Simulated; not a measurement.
Two states of FeClO

```
Fe O Cl
1.0
     3.70563   -0.02329    0.04791
    -0.04937    7.99316    0.07072
     0.04216    0.02935    3.27610
Fe O Cl
2 2 2
Cartesian
  0.0594 0.4020 1.6421
  1.9843 7.1050 0.1295
  3.6918 7.2359 3.2763
  1.9319 0.4930 1.7350
  0.0885 2.3560 0.0436
  1.7480 5.4615 1.6945
```

The numbers come from plane-wave PAW DFT: PBE, with U_eff = 2.12 eV on Fe d (atomic projectors), 420 eV, 5×3×6 Γ-centred k points, fermi-dirac occupations (width 0.0498 eV). Nothing was relaxed.

State A: Fe1 up, Fe2 up, O4 up (collinear spin). State B: Fe1 up, Fe2 down (collinear spin).

Q: Compare the two self-consistent states.

A: State B is lower by 13.9 meV an atom at zero smearing.

| state | free energy (meV/atom) | largest moment in a small sphere (μB) | net moment (μB/cell) | gap on mesh (eV) | pressure (GPa) | largest force (eV/Å) |
| --- | --- | --- | --- | --- | --- | --- |
| A | 13.6 | 3.25 | 8.61 | metal | 13.8 | 5.63 |
| B | 0.0 | 3.19 | 1.20 | metal | 10.3 | 4.12 |

Origin: a strained cell with displaced atoms, so it need not be a known compound. Caveats: another magnetic order, which this cell may not hold, can open a gap; the k mesh is coarse if the cell is a metal; atoms or cell far from equilibrium.

Of two timed runs behind this (inputs of 6 atoms), the shorter took 1.7 min of wall time and the longer 1.8 min, on one thread (processor not recorded). The program was a development build.
